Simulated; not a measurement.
This Ta₂Nb₃B structure is the end of a relaxation. The cell was found from a proposed guess, not taken from experiment.

All numbers below come from an electronic-structure code, DFT PBE, scalar-relativistic, plane waves, PAW. Cutoff 420 eV, Γ-centred mesh, Gaussian smearing, no spin polarisation.

```yaml
crystal:
  lattice:
    - [1.59533, 0.92106, 11.47570]
    - [-1.59533, 0.92106, 11.47570]
    - [0.00000, -1.84212, 11.47570]
  atoms:
    - { symbol: Ta, position: [0.89463, 0.89463, 0.89463] }
    - { symbol: Ta, position: [0.10537, 0.10537, 0.10537] }
    - { symbol: Nb, position: [0.50000, 0.50000, 0.50000] }
    - { symbol: Nb, position: [0.29627, 0.29627, 0.29627] }
    - { symbol: Nb, position: [0.70373, 0.70373, 0.70373] }
    - { symbol: B, position: [0.00000, 0.00000, 0.00000] }
```

Energies over the elements count from the elements' standard structures at the same level, with no fitted energy shifts.

(1) What space group does it have?

(2) How far does it lie from the elements in energy?

(3) Is it a metal?

Answers

(1) R-3m (No. 166). Conventional cell: a = 3.191 Å, c = 34.427 Å. Ta is surrounded by 3 Nb at 2.80 Å, 3 Nb at 2.99 Å, 6 Ta at 3.19 Å and 1 B at 3.63 Å; Nb on a site of symmetry -3m has 6 Ta at 2.80 Å and 6 Nb at 3.19 Å; Nb on a site of symmetry 3m is surrounded by 3 B at 2.24 Å, 3 Ta at 2.99 Å and 9 Nb at 3.15–3.19 Å; B has 6 Nb at 2.24 Å, 6 B at 3.19 Å and 2 Ta at 3.63 Å.

(2) +0.02 eV/atom. The formation energy is too near zero to say whether this cell lies below the elements.

(3) Yes, bands cross the Fermi level on the 12×12×12 mesh.

The last run used a 12×12×12 mesh for its 6-atom cell and Gaussian smearing of 0.10 eV. For metals, differences of a few meV/atom aren't resolved. Spin–orbit coupling, which can matter for Ta, is left out. Symmetry constrained the relaxation, so the result can be a saddle point. Another cell of the same search, in I4/mmm, lies 106 meV/atom lower, so this cell isn't the stable form at this level.

Wall-clock times with 6 atoms in the input, where recorded: PBE single point, 12 s; PBE cell relaxation (3 runs), 29 s to 2.4 min each. They ran on one thread of Intel Xeon 6975P-C (Granite Rapids). Launch command: `dft run input.yaml --threads 1 --pin off --max-ram 2560MiB --backend cpu --events-out ev --progress --plain --runs-dir out`. Each time covers all that its run computed. The hosts were shared, so the times are rough. The program was a development build.
